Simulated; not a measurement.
# CdO: the band gap up the ladder of functionals

An exercise on one series of results from a longer session: the logs are not shown, and one member is left open.

The runs shown are made with an electronic-structure code. PAW datasets, plane waves. Values at 0 K without nuclear motion; spin polarisation is off, and the phase may be a hypothetical one.

## The cell

The cell was relaxed beforehand with r2SCAN.

It is hexagonal, P6_3mc (No. 186); a = 3.608 Å, c = 11.569 Å in the conventional setting, 16.30 Å³ an atom. Cd has 4 O at 2.19–2.21 Å; Cd has 4 O at 2.19–2.20 Å; O has 4 Cd at 2.19–2.21 Å; O has 4 Cd at 2.19–2.20 Å.

As a file:

```cif
data_structure
_symmetry_space_group_name_H-M 'P6_3mc'
_symmetry_Int_Tables_number 186
_cell_length_a 3.6081
_cell_length_b 3.6081
_cell_length_c 11.5694
_cell_angle_alpha 90.000
_cell_angle_beta 90.000
_cell_angle_gamma 120.000
_cell_volume 130.44
loop_
_atom_site_label
_atom_site_type_symbol
_atom_site_symmetry_multiplicity
_atom_site_Wyckoff_symbol
_atom_site_fract_x
_atom_site_fract_y
_atom_site_fract_z
_atom_site_occupancy
Cd1 Cd 2 a 0.00000 0.00000 0.99836 1
Cd2 Cd 2 b 0.33333 0.66667 0.24863 1
O1 O 2 a 0.00000 0.00000 0.18926 1
O2 O 2 b 0.33333 0.66667 0.43875 1
```

Set-up of the first run:

Contents of input.yaml:

```yaml
crystal:
  lattice:
    - [3.6080911499, 0.0, 0.0]
    - [-1.8040455749, 3.124698595, 0.0]
    - [0.0, 0.0, 11.5693755633]
  atoms:
    - { symbol: Cd, position: [0.0, 0.0, -0.0016406748] }
    - { symbol: Cd, position: [0.3333333333, 0.6666666667, 0.2486316138] }
    - { symbol: Cd, position: [0.0, 0.0, 0.4983593252] }
    - { symbol: Cd, position: [0.6666666667, 0.3333333333, 0.7486316138] }
    - { symbol: O, position: [0.0, 0.0, 0.189255043] }
    - { symbol: O, position: [0.3333333333, 0.6666666667, 0.438754018] }
    - { symbol: O, position: [0.0, 0.0, 0.689255043] }
    - { symbol: O, position: [0.6666666667, 0.3333333333, 0.938754018] }
kpoints:
  mp_grid: { grid: [12, 12, 2] }
  band_path:
    path:
      - [[0.0, 0.0, 0.0], [0.5, -5.390962978324e-17, 6.11688507297e-34], [0.3333333333333, 0.3333333333333, 2.20700551225e-34], [0.0, 0.0, 0.0], [9.140754014757e-52, 1.925579186594e-52, 0.5], [0.5, -5.390962978324e-17, 0.5], [0.3333333333333, 0.3333333333333, 0.5], [9.140754014757e-52, 1.925579186594e-52, 0.5]]
      - [[0.5, -5.390962978324e-17, 0.5], [0.5, -5.390962978324e-17, 6.11688507297e-34]]
      - [[0.3333333333333, 0.3333333333333, 0.5], [0.3333333333333, 0.3333333333333, 2.20700551225e-34]]
    npoints: 10
hamiltonian:
  xc: pbe
scf:
  occupations: { method: fermi_dirac, width: 0.02 }
  n_extra_bands: 6
output:
  forces: true
  stress: true
  eigenvalues: true
  write_density: true
  write_potential: true
  elf: true
  volumetric_format: npy
```

Run with:

```sh
> dft run input.yaml --threads 4 --pin off --max-ram 7372MiB --backend cpu --events-out ev --progress --plain --runs-dir out
```

Steps of the session up to this table: Band structure with PBE; r2SCAN; HSE06; PBE+SOC; PBE0 at the same geometry; LDA at the same geometry.

One table of the session follows, with a row left open; its other results are not shown here.

```
  level  gap (eV)
    PBE      0.00
 r2SCAN      0.10
  HSE06         ?
PBE+SOC      0.04
    LDA      0.00
```

**Question.** Estimate the row for HSE06.

The run gave: gap (eV): 1.04. In the column «gap (eV)» it is the highest.

Meshes: PBE 12×12×2, r2SCAN 12×12×2, HSE06 6×6×2, PBE+SOC 12×12×2, LDA 12×12×2

Caveats from the session: Warnings in the runs' records: stress scf threshold loose, stress exchange threshold loose, little group invariance lost.

Cost: 6 timed runs behind this (inputs of 8 atoms) took 6.2 s to 1.9 min of wall time each (median 27 s), on 4 threads of Intel Xeon Platinum 8488C (Sapphire Rapids). Among them: LDA single point, 6.2 s; PBE band structure, 9.2 s; r2SCAN single point, 10 s; HSE06 single point, 97 s; PBE0 single point, 1.9 min. This isn't a like-for-like benchmark. The hosts were shared, so the times are rough. The program was a development build.
